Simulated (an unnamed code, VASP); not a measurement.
# Two plane-wave programs on C

```
C
1.0
     1.22823   -3.42523    0.00000
     1.22823    3.42523    0.00000
     0.00000    0.00000    4.25435
C
4
Direct
  0.99998 0.00002 0.16689
  0.49998 0.50002 0.33311
  0.00002 0.99998 0.83311
  0.50002 0.49998 0.66689
```

Alike in both runs: functional r2SCAN; k mesh 6 × 6 × 4; occupations gaussian, width 0.1 eV; no spin polarisation.

The unnamed code relaxed the structure, and its values are those at the end. VASP's run is a single point on that final structure, the one shown.

```csv
,VASP,unnamed code
version,VASP 6.6.1,unnamed code
potentials or method,"VASP PAW PBE potentials, release 64 (C)","scalar-relativistic, plane waves, PAW"
plane-wave cutoff (eV),520,500
valence electrons in the cell,16,16
```

|  | VASP | unnamed code | unnamed code less VASP |
| --- | --- | --- | --- |
| gap on the k mesh at the Fermi level (eV) | 0.21 | 0.21 | 0.000 |
| least direct gap on the mesh (eV) | 0.41 | 0.41 | 0.000 |
| pressure (GPa) | 0.9 | 0.2 | -0.68 |

Caveats: the k mesh is coarse (spacing up to 0.45 Å⁻¹), so the values aren't converged; the PAW data sets were made with another functional, which shifts forces and pressure a little (VASP). A k mesh can miss the band edges. r2SCAN opens gaps a little over a GGA but as a rule still falls short of measured ones.
